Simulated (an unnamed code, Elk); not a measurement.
## Core-level binding energy of Mo in elemental Mo

```yaml
crystal:
  lattice:
    - [3.16279, 0.00000, 0.00000]
    - [0.00000, 3.16279, 0.00000]
    - [0.00000, 0.00000, 3.16279]
  atoms:
    - { symbol: Mo, position: [0.00000, 0.00000, 0.00000] }
    - { symbol: Mo, position: [0.50000, 0.50000, 0.50000] }
```

The cell is held at a set volume and isn't relaxed, so it needn't be at zero pressure.

All numbers are LDA results (scalar-relativistic) from Elk 11.2.3 (with local patches), with a Γ-centred 8×8×8 k mesh, Fermi–Dirac smearing of 0.082 eV, R·Kmax = 7, lmax = 8, sphere radii Mo 2.45 bohr, no spin polarisation. Methods: all-electron APW+lo with Dirac cores.

Elk's basis wasn't converged run by run.

Part or all of an electron is taken from a core state of atom 1 (Mo) and put into the lowest empty bands, so the cell stays neutral. The hole repeats at 3.2 Å and is shared by both spins, which makes its energy higher than that of a spin-polarised hole, most of all for deep s shells.

PAW puts the pressure of this cell at -12.57 GPa.

```csv
hole,ground-state level below the Fermi level (eV),ΔE per electron (eV),level below the new Fermi level (eV),valence charge drawn into the sphere (e)
0.50 in 3d5/2,216.59,?,?,0.589
1.00 in 3d5/2,216.59,226.56,236.58,1.183
1.00 in 3d3/2,219.91,230.01,240.15,1.183
```

Task: Fill in "ΔE per electron (eV)" for the row "0.50 in 3d5/2".

Result: 221.53.

Task: Fill in "level below the new Fermi level (eV)" for the row "0.50 in 3d5/2".

Result: 226.57.

Task: Which two entries should agree by Slater's transition-state argument, and do they?

Result: The level at half a hole and the energy of the whole hole: 226.57 against 226.56 eV, a difference of 0.02 eV. The whole hole costs 10.0 eV more than the depth of the ground-state level.

Task: What spin–orbit splitting do the two whole holes give?

Result: 3.45 eV, against 3.32 eV between the ground-state levels.

Task: What does the unnamed code give on PAW files with a hole dataset, in the same cell and mesh (cutoff 420 eV, files made under PBE, valence without spin)?

Result: 3p 384.41 eV, 2p 2544.32 eV, 3d 227.31 eV. For p, d and f shells these are weighted means of the spin–orbit lines, which lie above the line of higher j. The two programs treat the hole's spin and the core's relativity in different ways, so their absolute values needn't agree.

Wall-clock times with 2 atoms in the input: unnamed code (2 runs), 3.8 to 4.7 s each. They ran on one thread of Intel Xeon Platinum 8375C (Ice Lake). Each time covers all that its run computed. The hosts were shared, so the times are rough. The unnamed code was a development build.
